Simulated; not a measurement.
## Two states of NiF₂

```yaml
crystal:
  lattice:
    - [4.62533, 0.00000, 0.00000]
    - [0.00000, 4.62533, 0.00000]
    - [0.00000, 0.00000, 3.04047]
  atoms:
    - { symbol: Ni, position: [0.00000, 0.00000, 0.00000] }
    - { symbol: Ni, position: [0.50000, 0.50000, 0.50000] }
    - { symbol: F, position: [0.30400, 0.30400, 0.00000] }
    - { symbol: F, position: [0.69600, 0.69600, 0.00000] }
    - { symbol: F, position: [0.80400, 0.19600, 0.50000] }
    - { symbol: F, position: [0.19600, 0.80400, 0.50000] }
```

The numbers come from plane-wave PAW DFT: r2SCAN, 500 eV, 5×5×8 Γ-centred k points, gaussian occupations (width 0.0787 eV). Nothing was relaxed.

State A: Ni1 up, Ni2 up (collinear spin). State B: Ni1 up, Ni2 down (collinear spin).

**Question.** Which state is lower, and how do they differ?

**Answer.** State B is lower by 11.3 meV an atom at zero smearing.

```csv
state,free energy (meV/atom),largest moment in a small sphere (μB),net moment (μB/cell),gap on mesh (eV),pressure (GPa),largest force (eV/Å)
A,11.3,1.73,4.00,2.49,3.0,0.10
B,0.0,1.70,0.00,3.08,2.5,0.14
```

Origin: a known structure type with other elements, at an estimated volume, so it need not be a known compound. Caveats: gaps of Fe, Co and Ni magnets come out low on these datasets; an odd or shifted mesh can miss the band edges, so this level's true gap may be smaller.

Time and hardware: of two timed runs behind this (inputs of 6 atoms), the shorter took 72 s of wall time and the longer 1.7 min, on one thread (processor not recorded). The program was a development build.
